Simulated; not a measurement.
A generator proposed this cell of ZrTi₃O₈.

```
Zr Ti O
1.0
    -2.54720    2.54720    5.09439
     2.54720   -2.54720    5.09439
     2.54720    2.54720   -5.09439
Zr Ti O
1 3 8
Direct
  0.50000 0.50000 0.00000
  0.00000 0.00000 0.00000
  0.75000 0.25000 0.50000
  0.25000 0.75000 0.50000
  0.62500 0.12500 0.00000
  0.37500 0.37500 0.50000
  0.12500 0.62500 0.00000
  0.87500 0.87500 0.50000
  0.87500 0.37500 0.00000
  0.62500 0.62500 0.50000
  0.37500 0.87500 0.00000
  0.12500 0.12500 0.50000
```

These are results of DFT PBE, scalar-relativistic, plane waves, PAW, not measurements. Plane waves to 420 eV, a k mesh through Γ of 6×6×6 on the computed 12-atom cell and Gaussian smearing (0.10 eV); collinear spin from starting moments 0.0 1.0 1.0 1.0 0.0 0.0 0.0 0.0 0.0 0.0 0.0 0.0 μB.

The zero of energy is the elements' standard structures at the same level (O₂ as a molecule); no fitted shifts are applied.

Q: What does a single point on this coarse mesh give?

A: The pressure is -20.3 GPa (the mean over three directions, positive in compression), the largest force is 0.87 eV/Å, and the energy is −2.77 eV/atom against the elements. The shortest distance is 2.21 Å.

Q: How much does it gain on relaxing, and where does it end?

A: Relaxing gains about 0.10 eV/atom in 9 ionic steps and ends at −2.866 eV/atom on the finer mesh. The symmetry stays I4/mmm (No. 139). The volume per atom shrinks by 10.6 %, from 11.0 to 9.9 Å³. The shortest distance goes from 2.21 Å (Ti–O and Zr–O) to 2.11 Å (Ti–O). Conventional cell: a = 4.910 Å, c = 9.809 Å. Zr is surrounded by 8 O at 2.17 Å and 12 Ti at 3.47 Å; around Ti on a site of symmetry 4/mmm lie 8 O at 2.11 Å, 8 Ti at 3.47 Å and 4 Zr at 3.47 Å; O has 3 Ti at 2.11 Å, 1 Zr at 2.17 Å and 6 O at 2.40–2.51 Å; 1 more site not described.

The last run used an 8×8×8 mesh for its 12-atom cell and Gaussian smearing of 0.02 eV. The relaxation can't lower the symmetry of the start. A structure relaxed within its symmetry needn't be a true minimum.

Wall times with 12 atoms in the input, where recorded: PBE single point, 18 s; PBE cell relaxation (2 runs), 20 to 87 s each. They ran on 4 threads of Arm Neoverse V1. Launch command: `dft run input.yaml --threads 4 --pin off --max-ram 8192MiB --backend cpu --events-out ev --progress --plain --runs-dir out`. Each time covers all that its run computed. The hosts were shared, so the times are rough. The program was a development build.
